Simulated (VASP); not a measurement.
Runs of VASP 6.6.1 on Ga. The structure is cubic, space group Im-3m (No. 229). The conventional cell has a = 3.376 Å, b = 3.376 Å, c = 3.376 Å, α = 90.00°, β = 90.00°, γ = 90.00°. Ga (site symmetry m-3m) is surrounded by 8 Ga at 2.92 Å. This isn't the form of Ga at room conditions, which is orthorhombic.

```csv
cell,k mesh,gap on the mesh (eV),pressure (GPa)
as given,13 × 13 × 13,none,(a)
"z stretched by -3 % at fixed volume, crystal datasets",17 × 17 × 17,none,0.0
as given,8 × 8 × 8,none,0.2
"z stretched by -3 % at fixed volume, PAW files",17 × 17 × 17,none,0.0
```

Alike in all rows: task electric field gradients; level PBE; potentials or basis VASP PAW PBE potentials, release 64 (Ga_d); no spin polarisation; cutoff (eV) 520; smearing fermi-dirac 0.03 eV.

Question: Fill in the values left out.

Answer: (a) -0.2.

A k mesh can miss the band edges, and the runs leave out spin-orbit coupling on Ga.

A gap of «none» marks a metal or a gap under the smearing width.

Timing: 4 timed runs behind this took 4.3 to 45 s of wall time each, on one MPI rank of Intel Xeon 6975P-C (Granite Rapids). Launch command: `mpirun -np 1 vasp_std > vasp.out`. The hosts were shared with other jobs.
